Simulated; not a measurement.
Elements on the sites of an ideal rock salt lattice, at a guessed lattice constant:

```
Ge Se Ag
1.0
    -4.73837    4.73837    0.00000
    -4.73837    0.00000    4.73837
     0.00000    4.73837    4.73837
Ge Se Ag
5 8 3
Direct
  0.00000 0.00000 0.00000
  0.00000 0.50000 0.00000
  0.00000 0.00000 0.50000
  0.50000 0.00000 0.50000
  0.00000 0.50000 0.50000
  0.75000 0.75000 0.75000
  0.25000 0.75000 0.75000
  0.75000 0.25000 0.75000
  0.75000 0.75000 0.25000
  0.25000 0.25000 0.75000
  0.25000 0.75000 0.25000
  0.75000 0.25000 0.25000
  0.25000 0.25000 0.25000
  0.50000 0.00000 0.00000
  0.50000 0.50000 0.00000
  0.50000 0.50000 0.50000
```

Cell and atoms were relaxed without symmetry on coarser meshes and computed once more. Computed with an electronic-structure code, DFT PBE, scalar-relativistic, plane waves, PAW.

Plane waves to 420 eV, a k mesh through Γ of 5×5×5 on the computed 16-atom cell and Gaussian smearing (0.10 eV); no spin polarisation.

The relaxation ran on 3×3×3 k points with a smearing of 0.1 eV, from sites shaken by 0.02 Å.

**Question.** What does the relaxation give?

**Answer.** A volume of 21.90 Å³/atom and no gap on the mesh. It lies 0.17 eV/atom below the elements' standard states (static lattices, no corrections for gases). The atoms leave their sites by 0.09 Å (root mean square) and 0.22 Å at most, and the cell stretches by up to 1.3 % at fixed volume.

```
Ge Se Ag
1.0
    -5.63682    5.64570   -0.06686
    -5.56426    0.00570    5.55200
    -0.00786    5.57098    5.54985
Ge Se Ag
5 8 3
Direct
  0.00114 0.00137 0.99734
  0.02036 0.49365 0.99529
  0.00241 0.00068 0.50101
  0.53554 0.98901 0.49067
  0.00161 0.49694 0.50151
  0.74566 0.75623 0.74340
  0.23680 0.74938 0.75717
  0.76449 0.24539 0.74597
  0.74522 0.75610 0.25654
  0.23607 0.25704 0.75711
  0.24279 0.75235 0.25148
  0.74605 0.24301 0.25648
  0.23684 0.25739 0.24880
  0.50239 0.99507 0.00270
  0.50323 0.50081 0.00183
  0.50198 0.50229 0.49532
```

The final mesh leaves forces up to 0.15 eV/Å and stresses up to 0.2 GPa: the relaxation ran on a coarser mesh, so the cell's shape, its bonds and its energy belong partly to that mesh.

Spin polarisation was left out, and a magnetic state may lie lower.

Cost: 2 runs of about 17 core-minutes in all (earlier runs that led there not counted), on AMD EPYC 9R45 (Zen 5) (shared hosts).